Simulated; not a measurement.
# AlAs (4H polytype): the band gap by level of theory

All numbers come from a PAW code. No magnetic order and no zero-point or thermal motion; the cell was built from a prototype and may be hypothetical.

Structure: AlAs (4H polytype), at its r2SCAN minimum. It is hexagonal, P6_3mc (No. 186); a = 4.011 Å, c = 13.139 Å in the conventional setting, 22.88 Å³ an atom. Around Al lie 4 As at 2.46 Å; around Al lie 4 As at 2.46–2.47 Å; around As lie 4 Al at 2.46 Å; around As lie 4 Al at 2.46–2.47 Å.

```yaml
crystal:
  lattice:
    - [4.01091, 0.00000, 0.00000]
    - [-2.00545, 3.47355, 0.00000]
    - [0.00000, 0.00000, 13.13905]
  atoms:
    - { symbol: Al, position: [0.00000, 0.00000, 0.00009] }
    - { symbol: Al, position: [0.33333, 0.66667, 0.25002] }
    - { symbol: Al, position: [0.00000, 0.00000, 0.50009] }
    - { symbol: Al, position: [0.66667, 0.33333, 0.75002] }
    - { symbol: As, position: [0.00000, 0.00000, 0.18712] }
    - { symbol: As, position: [0.33333, 0.66667, 0.43778] }
    - { symbol: As, position: [0.00000, 0.00000, 0.68712] }
    - { symbol: As, position: [0.66667, 0.33333, 0.93778] }
```

Band edges at fixed r2SCAN geometry:
```json
{"level": "PBE+SOC", "k mesh": "12×12×2", "gap (eV)": "1.54", "kind": "indirect", "edges": "Γ → Γ–M (0.95)", "least direct gap (eV)": "1.84"}
{"level": "r2SCAN", "k mesh": "12×12×2", "gap (eV)": "2.03", "kind": "indirect", "edges": "Γ → Γ–M (0.95)", "least direct gap (eV)": "2.45"}
{"level": "HSE06", "k mesh": "6×6×2", "gap (eV)": "2.30", "kind": "indirect", "edges": "Γ → Γ–M (0.95)", "least direct gap (eV)": "2.70"}
{"level": "PBE0", "k mesh": "6×6×2", "gap (eV)": "2.96", "kind": "indirect", "edges": "Γ → Γ–M (0.95)", "least direct gap (eV)": "3.36"}
```
Wave cutoffs: 420 eV, 500 eV (r2SCAN).
Points off the special ones are mesh points or PBE's searched band edges, reused at the other levels. PBE's own run along the path (1.65 eV) came before the search for the edges and missed one, so it isn't listed.

With HSE06 the valence top lies at Γ and the conduction bottom at Γ–M (0.95 of the way from Γ), 2.30 eV higher; the smallest vertical gap, at Γ, is 2.70 eV.

All these functionals give a gap of the same kind, indirect.

r2SCAN (ground state on 6×6×2): The clamped-ion dielectric constant comes out as 8.17 along x and y, 8.37 along z. Born charges, averaged over directions: Al +2.16 to +2.17, As -2.18 to -2.16 e. The program notes that the ground state's band table doesn't vouch for all the bands that the response reads.

Only the levels marked +SOC include spin-orbit coupling.

The meshes of the hybrids are coarse, so their gaps aren't converged to the digits shown.

Time and hardware: 8 timed runs behind this (inputs of 8 atoms) needed 14 to 97 s of wall time each (median 48 s), on 2 threads of AMD EPYC 7R13 (Zen 3), plus one NVIDIA H100 GPU for 4 of the runs. Of these: PBE band structure, 20 s on 2 threads; r2SCAN single point, 23 s on 2 threads; r2SCAN relaxation, 26 s on 2 threads; HSE06 single point, 69 s on one NVIDIA H100 GPU, with 2 threads; PBE0 single point, 76 s on one NVIDIA H100 GPU, with 2 threads; PBE relaxation, 77 s on 2 threads. The times give a sense of scale, and aren't a controlled comparison. The hosts were shared, so the times are rough. The program was a development build.
